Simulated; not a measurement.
All numbers below come from an electronic-structure code, DFT PBE, scalar-relativistic, plane waves, PAW. All cells share a 420 eV cutoff and Γ-centred k meshes spaced at most about 0.3 Å⁻¹ (about 0.25 or finer for metals, 2π included). No spin polarisation.

All energies are static (0 K, no zero-point motion).

Problem. Order these relaxed structures of Ca2Zr2N by energy, lowest first, with the energy over the lowest of them.
A.

```xyz
5
Lattice="3.4381 0.0000 0.0000 -1.7191 2.9775 0.0000 0.0000 0.0000 11.6565" Properties=species:S:1:pos:R:3 pbc="T T T"
Ca    0.0000    1.9850    7.4962
Ca    1.7191    0.9925    4.1603
Zr    0.0000    1.9850    1.1585
Zr    1.7191    0.9925   10.4980
N     0.0000    0.0000    0.0000
```

B.

```xyz
5
Lattice="4.4103 0.0000 0.0000 -2.2051 3.8194 0.0000 0.0000 0.0000 8.9517" Properties=species:S:1:pos:R:3 pbc="T T T"
Ca    0.0000    0.0000    6.8492
Ca    0.0000    0.0000    2.1025
Zr    0.0000    2.5463    4.4758
Zr    2.2051    1.2731    4.4758
N     0.0000    0.0000    4.4758
```

Solution. A (0 meV/atom), B (868 meV/atom). Forms: A P-3m1; B P6/mmm. Counting Ca or Zr atoms around N (for each partner element, those within 1.25 times its shortest distance or 1.15 times the sum of covalent radii, where it is the nearest in units of that sum or under 1.3): A has N 6; B has N 8. Both come from invented guesses.

A magnetic state wasn't ruled out in cells without spin, among them P-3m1, P6/mmm. Cells relaxed within their symmetry can be saddle points. Some types were kept out of the candidates beforehand, so the set may lack a known form.
